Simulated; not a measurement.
All numbers below come from DFT PBE, scalar-relativistic, plane waves, PAW. Settings: cutoff 420 eV, Γ-centred meshes spaced at most about 0.3 Å⁻¹, and about 0.25 Å⁻¹ or finer for metals (2π included), Gaussian smearing. No spin polarisation in the final relaxations.

All energies are static (0 K, no zero-point motion). All come from trial cells, and lower structures may exist.

Question: Order these relaxed structures of MgHgBr3 by energy, lowest first, with the energy over the lowest of them.
A.

```
Mg Hg Br
1.0
     5.53831    0.00000    0.00000
     0.00000    5.53831    0.00000
     0.00000    0.00000    5.53831
Mg Hg Br
1 1 3
Direct
  0.50000 0.50000 0.50000
  0.00000 0.00000 0.00000
  0.50000 0.00000 0.00000
  0.00000 0.50000 0.00000
  0.00000 0.00000 0.50000
```

B.

```
Mg Hg Br
1.0
     5.29291    0.00000    0.00000
     0.00000    5.29291    0.00000
     0.00000    0.00000    5.29291
Mg Hg Br
1 1 3
Cartesian
  0.0000 0.0000 0.0000
  2.6465 2.6465 2.6465
  2.6465 0.0000 0.0000
  0.0000 0.0000 2.6465
  0.0000 2.6465 0.0000
```

C.

```
Mg Hg Br
1.0
     7.66716    0.00000    0.00000
    -3.83358    6.63996    0.00000
     0.00000    0.00000    5.42301
Mg Hg Br
1 1 3
Direct
  0.00000 0.00000 0.50000
  0.00000 0.00000 0.00000
  0.33649 0.00000 0.00000
  0.00000 0.33649 0.00000
  0.66351 0.66351 0.00000
```

D.

```
Mg Hg Br
1.0
     5.04548    0.00000    0.00000
     0.00000    5.04548    0.00000
     0.00000    0.00000    7.97842
Mg Hg Br
1 1 3
Direct
  0.00000 0.00000 0.30418
  0.50000 0.50000 0.67259
  0.00000 0.50000 0.39293
  0.50000 0.50000 0.00996
  0.50000 0.00000 0.39293
```

Answer: B (0 meV/atom), D (143 meV/atom), A (487 meV/atom), C (584 meV/atom). Forms: B cubic perovskite type, Pm-3m; D P4mm; A cubic perovskite type, Pm-3m; C P-62m. Counting Br atoms around Hg and Mg (those within 1.25 times the shortest such distance or 1.15 times the sum of covalent radii; the shortest distance is added where it is long for a bond): B has Mg 6, Hg 12 from 3.7 Å; D has Mg 4, Hg 1; A has Mg 12 from 3.9 Å, Hg 6; C has Mg 6 from 3.7 Å, Hg 3.

No dispersion correction is applied, so the spacing and binding between layers, chains or molecules are poorly described (P4mm, P-62m), and this can change margins and order among such cells. These runs have no spin–orbit coupling, which can matter for Hg. In Pm-3m at 29.7 Å³/atom, P4mm, Pm-3m at 34.0 Å³/atom, P-62m an odd number of electrons in the primitive cell allows no gap without spin; a larger cell or a magnetic state could open one. A magnetic state wasn't ruled out in cells without spin, among them Pm-3m at 29.7 Å³/atom, P4mm. Cells relaxed within their symmetry can be saddle points. Some structure types and database cells were kept out of the candidates from the start, so a known form may be missing.

Run times: 4 of the runs behind this (PBE cell relaxation; inputs of 5 atoms) took 26 s to 1.7 min of wall time each, on one thread of Arm Neoverse V2. Launch command: `dft run input.yaml --threads 1 --pin off --max-ram 2560MiB --backend cpu --events-out ev --progress --plain --runs-dir out`. The hosts were shared with other jobs. The program was a development build.
